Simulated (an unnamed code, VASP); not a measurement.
## Two plane-wave programs on SnS

```xyz
2
Lattice="0.0000 2.9036 2.9036 2.9036 0.0000 2.9036 2.9036 2.9036 0.0000" Properties=species:S:1:pos:R:3 pbc="T T T"
Sn    0.0000    0.0000    0.0000
S     2.9036    2.9036    2.9036
```

The cell was built by a generator and needn't be a form met in nature.

Alike in both runs: task single point; functional HSE06; k mesh 4 × 4 × 4; no spin polarisation.

|  | VASP | unnamed code |
| --- | --- | --- |
| version | VASP 6.6.1 | unnamed code |
| potentials or method | VASP PAW PBE potentials, release 64 (Sn_d, S) | plane waves, PAW |
| plane-wave cutoff (eV) | 520 | 420 |
| occupations | gaussian, width 0.01 eV | fixed |
| valence electrons in the cell | 20 | 20 |

```csv
,VASP,unnamed code,unnamed code less VASP
gap on the k mesh at the Fermi level (eV),0.51,0.51,0.000
pressure (GPa),-1.9,-1.8,+0.09
```

The unnamed code warned: «stress_exchange_threshold_loose».

Caveats: the k mesh is coarse (spacing up to 0.47 Å⁻¹), so the values aren't converged, least of all with exact exchange; the PAW data sets were made with another functional, which shifts forces and pressure a little (VASP); spin-orbit coupling is left out, which moves the levels of the heavy elements. A k mesh can miss the band edges.

How long it took:

- unnamed code: 5.3 s of wall time on 4 threads of an Arm Neoverse V2, started by `dft run input.yaml --threads 4 --pin off --max-ram 3686MiB --backend cpu --events-out ev --progress --plain --runs-dir out`.

Each run was timed once on a shared host, so it is rough. A run may also have computed things that aren't shown. The unnamed code was a development build. These times show the scale of the cost.
